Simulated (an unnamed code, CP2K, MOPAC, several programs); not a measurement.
Energy against volume for InGaAs2 as one 4-atom ordering (R3m) on the zincblende lattice, at fixed shape and fractional coordinates, computed by several methods (PBE and r2SCAN, where shown, with plane waves in the unnamed code); the cell shown is that of r2SCAN. With free coordinates or axes held, a curve is too stiff, and on another method's shape its minimum isn't the method's own volume. It is trigonal, R3m (No. 160); conventional cell a = 4.166 Å, c = 20.455 Å, 25.62 Å³ an atom. Ga is surrounded by 4 As at 2.45–2.52 Å; In is surrounded by 4 As at 2.59–2.64 Å; As is surrounded by 3 Ga at 2.52 Å and 1 In at 2.64 Å; As is surrounded by 1 Ga at 2.45 Å and 3 In at 2.59 Å. (Calculated; spin-unpolarised; the phase may be known or hypothetical.) Energies count from each curve's lowest point; fits are third-order Birch-Murnaghan.

```yaml
crystal:
  lattice:
    - [2.08284, 1.20253, 6.81825]
    - [-2.08284, 1.20253, 6.81825]
    - [0.00000, -2.40506, 6.81825]
  atoms:
    - { symbol: Ga, position: [0.99989, 0.99989, 0.99989] }
    - { symbol: In, position: [0.49951, 0.49951, 0.49951] }
    - { symbol: As, position: [0.37033, 0.37033, 0.37033] }
    - { symbol: As, position: [0.88027, 0.88027, 0.88027] }
```

PBE/SZV (CP2K), on the shape of the cell shown:

| V (Å³/atom) | E (meV/atom) |
| --- | --- |
| 22.542 | 249.24 |
| 24.079 | 108.79 |
| 25.616 | 33.85 |
| 27.153 | 0.00 |
| 28.690 | 4.57 |

The points scatter about the fit by more than 0.3 meV an atom, so no fit is quoted.

Question: PM7 (MOPAC), on the shape of the cell shown, as a cluster of 108 atoms at the zone centre, gives
```csv
V (Å³/atom),E (meV/atom)
22.542,110.85
24.079,17.95
25.616,0.00
27.153,36.85
28.690,113.78
```
What equilibrium volume and bulk modulus follow?

Answer: V₀ = 25.28 Å³ an atom and B₀ = 100 GPa.

PBE/DZVP (CP2K), on the shape of the cell shown:
```
V (Å³/atom)  E (meV/atom)
     22.542        174.01
     24.079         65.91
     25.616         14.89
     27.153          0.00
     28.690         18.84
```
The points scatter about the fit by more than 0.3 meV an atom, so no fit is quoted.

Question: r2SCAN, on the shape of its own relaxed cell, gives
```tsv
V (Å³/atom)	E (meV/atom)
24.079	20.50
24.848	4.81
25.616	0.00
26.385	4.26
27.153	16.10
```
What equilibrium volume and bulk modulus follow?

Answer: V₀ = 25.62 Å³ an atom and B₀ = 63 GPa.

light PBE (260 eV and a coarse mesh), on the shape of the cell shown:
```tsv
V (Å³/atom)	E (meV/atom)
23.567	77.31
24.592	31.10
25.616	31.41
26.641	0.00
27.666	13.27
28.690	19.71
```
The points scatter about the fit by more than 0.3 meV an atom, since at so low a cutoff the number of plane waves jumps with the volume, so no fit is quoted.

Wall-clock times, where recorded: PBE single point in the unnamed code (6 runs, 4 atoms), 1.3 to 2 s each on 2 threads; r2SCAN single point in the unnamed code (5 runs, 4 atoms), 14 to 18 s each on 2 threads. They ran on Arm Neoverse V1. The times give a sense of scale, and aren't a controlled comparison. The hosts were shared with other jobs. The unnamed code was a development build.
